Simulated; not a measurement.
Input

```yaml
crystal:
  lattice:
    - [5.3371331457, 0.0, 0.0]
    - [-2.6685665729, 4.6220928875, 0.0]
    - [0.0, 0.0, 4.8583699831]
  atoms:
    - { symbol: Se, position: [0.1771350053, 0.0, 0.3333333333] }
    - { symbol: Se, position: [0.0, 0.1771350053, 0.6666666667] }
    - { symbol: Se, position: [0.8228649947, 0.8228649947, 0.0] }
hamiltonian:
  xc: blyp
  pseudopotentials:
    kind: paw
    paw:
      Se: "pseudopotentials/Se.paw"
basis:
  ecutwfc: 420
  fft_grid_basis: typed
kpoints:
  mp_grid: { grid: [6, 6, 6], shift: [0, 0, 0] }
magnetization:
  spin_polarized: false
scf:
  occupations: { method: fermi_dirac, width: 0.05 }
output:
  stress: true
```

Terminal output

```
Engine: dft, x86_64-unknown-linux-gnu
Pseudopotentials: kind: paw
Pseudopotential: Se, paw, valence charge 16, recommended cutoff 420 eV (normal) 
Functional definition: BLYP
  parameter beta = 0.0042
  parameter a = 0.04918
  parameter b = 0.132
  parameter c = 0.2533
  parameter d = 0.349
  exchange = b88_x(beta = beta)
  correlation = lyp_c(a = a, b = b, c = c, d = d)
Crystal: 3 atoms, lattice volume = 119.850 Å³
Basis set: ecut = 420 eV, 2327 PW (Γ), exchange–correlation on 72×72×72 points (8 copies of the dense FFT grid, shifted against one another)
Bands: 28, of which v1, the nominal top of the filled ones, is band 24 counted from 1 (23 counted from 0)
Symmetry: 6 space group operations
Space group: P3121 (ITA 152), of the structure as read, at distance tolerance 4.9e-5 Å
k-points: 34 of 216 (time reversal used)
Non-local potential: Se, projectors of the file, l = 0: 2, l = 1: 2, l = 2: 3, l = 3: 1
PAW form: soft (Blöchl's): semilocal exchange-correlation on the pseudo side does not see the compensation charge
PAW frozen core: Se, regenerated for the run's functional, and the local potential with it (the file was generated under x = pbe(κ = 0.804, μ = 0.2195149727645171), c = pbe(β = 0.06672455060314922))
PAW one-centre angular grid: Se, 590 points (default); XC on 64 Gauss nodes
Initial density: superposition of atomic densities (neutral atoms: chi_scale 0, normalization atom), corrected by the library's trained network
Initial wavefunctions: pseudopotential atomic-orbital guess
Functional: x = b88, c = lyp
SCF iter   1: F=—  HF=-16440.411576 eV  |F-HF|=—  |Δ(HF+E_count)|=         —  Δρ=4.17e-3  dr2=1.51e-2  ethr=1.77e-3  ⟨swp⟩=6.1  Hψ=4292  notcnv=0
SCF iter   2: F=—  HF=-16440.408898 eV  |F-HF|=—  |Δ(HF+E_count)|=   2.68e-3  Δρ=2.13e-3  dr2=3.87e-3  ethr=3.14e-5  ⟨swp⟩=2.0  Hψ=1500  notcnv=0
SCF iter   3: F=—  HF=-16440.408252 eV  |F-HF|=—  |Δ(HF+E_count)|=   6.46e-4  Δρ=2.67e-4  dr2=9.53e-5  ethr=8.06e-6  ⟨swp⟩=3.0  Hψ=1776  notcnv=0
SCF iter   4: F=—  HF=-16440.408163 eV  |F-HF|=—  |Δ(HF+E_count)|=   8.90e-5  Δρ=1.32e-4  dr2=2.50e-5  ethr=1.98e-7  ⟨swp⟩=2.0  Hψ=1768  notcnv=0
SCF iter   5: F=—  HF=-16440.408174 eV  |F-HF|=—  |Δ(HF+E_count)|=   1.13e-5  Δρ=2.90e-5  dr2=1.17e-6  ethr=5.21e-8  ⟨swp⟩=2.0  Hψ=1167  notcnv=0
SCF iter   6: F=—  HF=-16440.408175 eV  |F-HF|=—  |Δ(HF+E_count)|=   9.35e-7  Δρ=9.72e-6  dr2=1.05e-7  ethr=2.44e-9  ⟨swp⟩=2.0  Hψ=1248  notcnv=0
SCF iter   7: F=-16440.408175 eV  HF=-16440.408175 eV  |F-HF|=2.34e-9  |Δ(HF+E_count)|=   1.40e-7  Δρ=1.34e-6  dr2=3.00e-9  ethr=2.08e-10  ⟨swp⟩=4.0  Hψ=3536  notcnv=0
SCF 1 converged in 7 iterations: F = -16440.408175 eV  dr2 = 3.00e-9
SCF converged after 7 iterations
Free energy (F): -16440.408175 eV
Harris-Foulkes:  -16440.408175 eV  (|F-HF|=2.34e-9)
Internal energy: -16440.408175 eV  (E = F + TS)
E sigma→0 (E₀):  -16440.408175 eV
Fermi energy:    3.799655 eV
--- Per-component energies (eV) ---
  E_band       = -1394.315458
  E_kinetic    = 355.710854
  E_local      = -9699.666559  (includes V_loc(G=0)·N_el)
  E_nonlocal   = -1792.952170
  E_hartree    = 4687.206606
  E_xc         = -308.002515
  E_vxc        = -286.158638  (∫ρ·V_xc dr)
  E_paw        = -5773.862102  (= ΣΔE_a)
  E_vpaw       = 654.340025  (= ΣTr[D̂ρ^β])
  E_aug_tail   = -0.001818  (compensation charges beyond the density's cutoff)
  E_ewald      = -3909.624537
  E_core_change = 0.784066  (= ΣΔE_core)
  E_smearing   = -0.000000  (= −TS)
  E_closure    = 0.000000  (closes the sum)
  Σ components = -16440.408175   (vs F -16440.408175, Δ=0.00e0)
--- Stress (GPa, compression-positive) ---
        3.191499      -0.000000      -0.000000
       -0.000000       3.191499       0.000000
       -0.000000      -0.000000       6.507462
  P = ⅓ Tr σ = 4.2968 GPa (42.968 kbar)
```

The BLYP equation of state behind this (3 atoms in its input) took 8.2 s on one thread (processor not recorded). The program was a development build.
